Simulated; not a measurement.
Structure: wurtzite InAs, at its r2SCAN minimum. The symmetry is P6_3mc (No. 186, hexagonal); conventional cell a = 4.312 Å, c = 7.079 Å, 28.50 Å³ an atom. In has 4 As at 2.64–2.65 Å; As has 4 In at 2.64–2.65 Å.

```cif
data_structure
_symmetry_space_group_name_H-M 'P 1'
_symmetry_Int_Tables_number 1
_cell_length_a 4.3121
_cell_length_b 4.3121
_cell_length_c 7.0792
_cell_angle_alpha 90.000
_cell_angle_beta 90.000
_cell_angle_gamma 120.000
_cell_volume 113.99
loop_
_atom_site_label
_atom_site_type_symbol
_atom_site_fract_x
_atom_site_fract_y
_atom_site_fract_z
_atom_site_occupancy
In1 In 0.33333 0.66667 0.00023 1
In2 In 0.66667 0.33333 0.50023 1
As1 As 0.33333 0.66667 0.37477 1
As2 As 0.66667 0.33333 0.87477 1
```

The questions ask for values computed with an electronic-structure code on this geometry. No magnetic order. The prototype was imposed, so other structures may be more stable.

Question: What gap does PBE give, and where are the band edges?

Answer: With PBE the gap closes, the bands meeting at Γ.

Question: What does PBE+SOC give for the gap (12×12×4 mesh)?

Answer: PBE+SOC gives a direct gap of 0.05 eV at Γ. (This is within a few times the smearing of 0.02 eV, so the filling near the edges can be smeared.)

Question: What does r2SCAN give for the gap (12×12×4 mesh)?

Answer: r2SCAN gives a direct gap of 0.14 eV at Γ.

Question: Roughly how does the cost of the LDA run (12×12×4) compare with r2SCAN's (12×12×4)?

Answer: About 0.4 times as much (28 core-seconds against 70 core-seconds, on 2 threads of Arm Neoverse V1 (shared host)).

Only the levels marked +SOC include spin-orbit coupling.

Small gaps with spin-orbit coupling can be splittings of inverted bands, not the fundamental gap; semilocal functionals often invert bands that the real crystal keeps in order.

Gaps under 0.1 eV (PBE+SOC) can't be told from a closed one: the bands may be in normal order or already inverted, which a gap's size doesn't show.
